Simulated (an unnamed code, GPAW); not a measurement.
Li₂SnHgTe₄: GLLB-SC, run from Python

These are simulated results from GPAW 26.7.0, not measurements. The cell was built from a prototype and was relaxed with r2SCAN in plane waves (unnamed code). It may be hypothetical. All runs are without spin polarisation.

It is tetragonal, I-4 (No. 82); a = 6.483 Å, c = 12.704 Å in the conventional setting, 33.38 Å³ an atom. Li has 4 Te at 2.80 Å; Li has 4 Te at 2.74 Å; Hg has 4 Te at 2.84 Å; Sn has 4 Te at 2.77 Å; Te has 2 Li at 2.74–2.80 Å and 1 Sn at 2.77 Å and 1 Hg at 2.84 Å.

GLLB-SC is a model potential. Its fundamental gap is the Kohn-Sham gap plus a derivative discontinuity, which the script evaluates at the band edges among the listed k points. Its total energy isn't variational and serves nothing here.

The script, run.py:

```python
import json
from ase import Atoms
from gpaw import GPAW, PW, FermiDirac

atoms = Atoms(['Li', 'Li', 'Hg', 'Sn', 'Te', 'Te', 'Te', 'Te'],
              cell=[[-3.24167916, 3.24167916, 6.35220762], [3.24167916, -3.24167916, 6.35220762], [3.24167916, 3.24167916, -6.35220762]],
              scaled_positions=[[0.0, 0.0, 0.0], [0.75, 0.25, 0.5], [0.25, 0.75, 0.5], [0.5, 0.5, 0.0], [0.120650097, 0.617015155, 0.986831449], [0.382984845, 0.369816294, 0.503634942], [0.630183706, 0.133818648, 0.013168551], [0.866181352, 0.879349903, 0.496365058]],
              pbc=True)
calc = GPAW(mode=PW(400), xc='GLLBSC', kpts={'size': (4, 4, 4), 'gamma': True},
            occupations=FermiDirac(0.02), maxiter=100, legacy_gpaw=True, txt='gpaw.txt')
atoms.calc = calc
res = {'energy': atoms.get_potential_energy(force_consistent=True)}
res['electrons'] = calc.get_number_of_electrons()
res['k'] = calc.get_ibz_k_points().tolist()
res['levels'] = [calc.get_eigenvalues(kpt=i).tolist() for i in range(len(res['k']))]
points = [[0.0, 0.0, 0.0], [0.0, 0.0, 0.5], [0.25, 0.25, 0.25], [0.0, 0.5, 0.0], [0.5, 0.5, -0.5], [0.315107, 0.684893, -0.315107], [-0.315107, 0.315107, 0.315107], [-0.130215, 0.130215, 0.5], [0.5, 0.5, -0.130215]]
bands = calc.fixed_density(kpts=points, symmetry='off', nbands=round(res['electrons']) // 2 + 6, convergence={'bands': -2}, txt='bands.txt')
res['points'] = [bands.get_eigenvalues(kpt=i).tolist() for i in range(len(points))]
homo, lumo = bands.get_homo_lumo()
potential = calc.hamiltonian.xc.response.calculate_discontinuity_potential(homo, lumo)
res['discontinuity'] = bands.hamiltonian.xc.response.calculate_discontinuity(potential)
json.dump(res, open('results.json', 'w'))
print('free energy (eV):', round(res['energy'], 5))
```

Command: `python run.py`.

The log gpaw.txt, trimmed of paths, versions and times, then the last line on the terminal. An iter line gives the energy in eV and the logarithms of the changes of orbitals (plane waves alone) and density (c: converged):

```
___ ___ ___ _ _ _
 |   |   |_  | | | |

 | | | | | . | | | |

 |__ |  _|___|_____|  26.7.0
 |___|_|

Input parameters:
  kpts: {gamma: True,
         size: (4, 4, 4)}
  maxiter: 100
  mode: {ecut: 400.0,
         name: pw}
  occupations: {fixmagmom: False,
                name: fermi-dirac,
                width: 0.02}
  xc: GLLBSC

System changes: positions, numbers, cell, pbc, initial_charges, initial_magmoms

Initialize ...

species:
  Li:
    name:    Lithium
    Z:       3.0
    valence: 1
    core:    2
    charge:  0.0  # [|e|]
    compensation charges:
      type: gauss
      rc: 0.33  # [Å]
      lmax: 2
    cutoffs:
      filter: 1.91  # [Å]
      core: 2.55  # [Å]
    projectors
    | kind |    occ | energy [eV] | rcut [Å] |

    |------|--------|-------------|----------|

    |   2s |  1.000 |      -4.279 |    1.058 |

    |   2p |  0.000 |      -2.495 |    1.058 |

    |    s |        |      22.932 |    1.058 |

    Using partial waves for Li as LCAO basis

  Hg:
    name:    Mercury
    Z:       80.0
    valence: 18
    core:    62
    charge:  0.0  # [|e|]
    compensation charges:
      type: gauss
      rc: 0.41  # [Å]
      lmax: 2
    cutoffs:
      filter: 2.17  # [Å]
      core: 2.06  # [Å]
    projectors
    | kind |    occ | energy [eV] | rcut [Å] |

    |------|--------|-------------|----------|

    |   6s |  2.000 |      -9.684 |    1.307 |

    |   5p |  6.000 |     -69.468 |    1.291 |

    |   6p |  0.000 |      -3.089 |    1.291 |

    |   5d | 10.000 |     -13.011 |    1.302 |

    |    s |        |      17.527 |    1.307 |

    |    d |        |      14.201 |    1.302 |

    Using partial waves for Hg as LCAO basis

  Sn:
    name:    Tin
    Z:       50.0
    valence: 14
    core:    36
    charge:  0.0  # [|e|]
    compensation charges:
      type: gauss
      rc: 0.38  # [Å]
      lmax: 2
    cutoffs:
      filter: 2.23  # [Å]
      core: 2.35  # [Å]
    projectors
    | kind |    occ | energy [eV] | rcut [Å] |

    |------|--------|-------------|----------|

    |   5s |  2.000 |     -11.581 |    1.201 |

    |   5p |  2.000 |      -5.035 |    1.270 |

    |   4d | 10.000 |     -27.256 |    1.185 |

    |    s |        |      15.630 |    1.201 |

    |    p |        |      22.176 |    1.270 |

    |    d |        |      -0.045 |    1.185 |

    Using partial waves for Sn as LCAO basis

  Te:
    name:    Tellurium
    Z:       52.0
    valence: 6
    core:    46
    charge:  0.0  # [|e|]
    compensation charges:
      type: gauss
      rc: 0.36  # [Å]
      lmax: 2
    cutoffs:
      filter: 2.09  # [Å]
      core: 3.17  # [Å]
    projectors
    | kind |    occ | energy [eV] | rcut [Å] |

    |------|--------|-------------|----------|

    |   5s |  2.000 |     -17.259 |    1.180 |

    |   5p |  4.000 |      -8.515 |    1.196 |

    |    s |        |       9.952 |    1.180 |

    |    p |        |      18.697 |    1.196 |

    |    d |        |       0.000 |    1.238 |

    Using partial waves for Te as LCAO basis

Reference energy: -1440197.917655  # eV

Spin-paired calculation

Convergence criteria:
 Maximum [total energy] change in last 3 cyles: 0.0005 eV / valence electron
 Maximum integral of absolute [dens]ity change: 0.0001 electrons / valence electron
[... 9 lines left out ...]
  ( 0  0  1)  (-1 -1 -1)  ( 0  1  0)  ( 1  0  0)

64 k-points: 4 x 4 x 4 Monkhorst-Pack grid + [1/8,1/8,1/8]
14 k-points in the irreducible part of the Brillouin zone
       k-points in crystal coordinates                weights
   0:     0.00000000    0.00000000    0.00000000          1/64
   1:     0.25000000   -0.25000000    0.00000000          4/64
   2:     0.25000000   -0.25000000    0.25000000          4/64
   3:     0.25000000    0.00000000    0.00000000          8/64
   4:     0.25000000    0.25000000   -0.25000000          2/64
   5:     0.25000000    0.25000000    0.25000000          2/64
   6:     0.50000000    0.00000000    0.25000000          8/64
   7:     0.50000000    0.00000000    0.50000000          4/64
   8:     0.50000000    0.25000000    0.00000000          8/64
   9:     0.50000000    0.25000000    0.25000000          8/64
          ...
  13:     0.50000000    0.50000000    0.50000000          1/64

Wave functions: Plane wave expansion
  Cutoff energy: 400.000 eV
  Number of coefficients (min, max): 4832, 4885
  Pulay-stress correction: 0.000000 eV/Ang^3 (de/decut=0.000000)
  Using FFTW library
  ScaLapack parameters: grid=1x1, blocksize=None
  Wavefunction extrapolation:
    Improved wavefunction reuse through dual PAW basis

Occupation numbers: Fermi-Dirac:
  width: 0.0200  # eV

Eigensolver
   Davidson(niter=2)

Densities:
  Coarse grid: 40*40*40 grid
  Fine grid: 80*80*80 grid
  Total Charge: 0.000000

Density mixing:
  Method: separate
  Backend: msr1
  Linear mixing parameter: 0.05
  old densities: 10
  Width of damping distribution: 1.1
  Damping of long wavelength oscillations: 20

Hamiltonian:
  XC and Coulomb potentials evaluated on a 80*80*80 grid
  Using the GLLBSC Exchange-Correlation functional
  External potential:
    NoExternalPotential

XC parameters: GLLBSC functional being used consists of
  -----------------------------------------------------------------------
  | Weight | Module     | Description                                   |

  -----------------------------------------------------------------------
  |  1.000 | SCREENING  | GGA_X_PBE_SOL with 2 nearest neighbor stencil |

  |  1.000 | RESPONSE   | eps=0.0500 eV                                 |

  |  1.000 | XC         | GGA_C_PBE_SOL with 2 nearest neighbor stencil |

  -----------------------------------------------------------------------

Total number of cores used: 1

Number of atoms: 8
Number of atomic orbitals: 45
Number of bands in calculation: 39
Number of valence electrons: 58
Bands to converge: occupied

... initialized

Initializing position-dependent things.

Density initialized from atomic densities
Creating initial wave functions:
  39 bands from LCAO basis set
Positions:
   0 Li     0.000000    0.000000    0.000000    ( 0.0000,  0.0000,  0.0000)
   1 Li     0.000000    3.241679    3.176104    ( 0.0000,  0.0000,  0.0000)
   2 Hg     3.241679    0.000000    3.176104    ( 0.0000,  0.0000,  0.0000)
   3 Sn     0.000000    0.000000    6.352208    ( 0.0000,  0.0000,  0.0000)
   4 Te     4.808047    1.589935   -1.582755    ( 0.0000,  0.0000,  0.0000)
   5 Te     1.589935    1.675311    1.582755    ( 0.0000,  0.0000,  0.0000)
   6 Te    -1.566368    1.651744    4.769452    ( 0.0000,  0.0000,  0.0000)
   7 Te     1.651744    1.566368    7.934963    ( 0.0000,  0.0000,  0.0000)

Unit cell:
           periodic     x           y           z      points  spacing
  1. axis:    yes   -3.241679    3.241679    6.352208    40     0.1444
  2. axis:    yes    3.241679   -3.241679    6.352208    40     0.1444
  3. axis:    yes    3.241679    3.241679   -6.352208    40     0.1146

  Lengths:   7.833742   7.833742   7.833742
  Angles:  131.111226 131.111226  71.636423

Effective grid spacing dv^(1/3) = 0.1610

iter:   1   -26.591400
iter:   2   -28.328105   -0.80  -1.16
iter:   3   -29.624882   -0.62  -1.09
iter:   4   -27.574726   -1.27  -1.06
iter:   5   -28.198342   -1.75  -1.57
iter:   6   -27.923638   -2.35  -1.49
iter:   7   -27.927264   -2.94  -1.59
iter:   8   -28.040207   -2.98  -1.74
iter:   9   -27.942022   -3.70  -2.11
iter:  10   -27.987394   -3.29  -1.94
iter:  11   -27.942054   -4.20  -2.50
iter:  12   -27.912639   -4.35  -2.75
iter:  13   -27.905185   -5.16  -3.34
iter:  14   -27.897839c  -6.04  -3.78
iter:  15   -27.896472c  -6.46  -4.24c
iter:  16   -27.896377c  -7.07  -4.65c
iter:  17   -27.896064c  -7.44c -5.13c

Converged after 17 iterations.

Energy contributions relative to reference atoms: (reference = -1440197.917655)

Kinetic:       +167.301512
Potential:     -150.707213
External:        +0.000000
XC:             -38.852364
Entropy (-ST):   -0.000000
Local:           -5.637999
SIC:             +0.000000
--------------------------
Free energy:    -27.896064
Extrapolated:   -27.896064

GLLBSC response reference energy: 1.72434 eV (from HOMO)

Showing only first 2 kpts
 Kpt  Band  Eigenvalues  Occupancy
  0    27      1.69409    2.00000
  0    28      1.72438    2.00000
  0    29      3.03306    0.00000
  0    30      4.06803    0.00000

  1    27      1.13485    2.00000
  1    28      1.56557    2.00000
  1    29      3.42729    0.00000
  1    30      4.20977    0.00000

Fermi level: 2.63515

Gap: 1.309 eV
Transition (v -> c):
  (s=0, k=0, n=28, [0.00, 0.00, 0.00]) -> (s=0, k=0, n=29, [0.00, 0.00, 0.00])
No difference between direct/indirect transitions

free energy (eV): -27.89606
```

The gap in the log is over the mesh alone; results.json adds the listed points. GLLB-SC gives a gap of 1.90 eV (1.309 eV Kohn-Sham over the listed points plus 0.586 eV discontinuity). On the same cell, plane-wave PBE (unnamed code, 6×6×6 k points and the special points) gives a gap of 1.03 eV and r2SCAN a gap of 1.34 eV; on shared hosts these took about 64 and 120 core-seconds on the 8-atom cell. Spin-orbit coupling, left out in all these runs, can cut or reorder the gap by tenths of an eV, up to about 1 eV with Pb or Bi.

Spin-orbit coupling is left out; in compounds of Pb, Bi, Tl or Hg it can lower a gap by up to about 1 eV, split its edges or invert the bands.
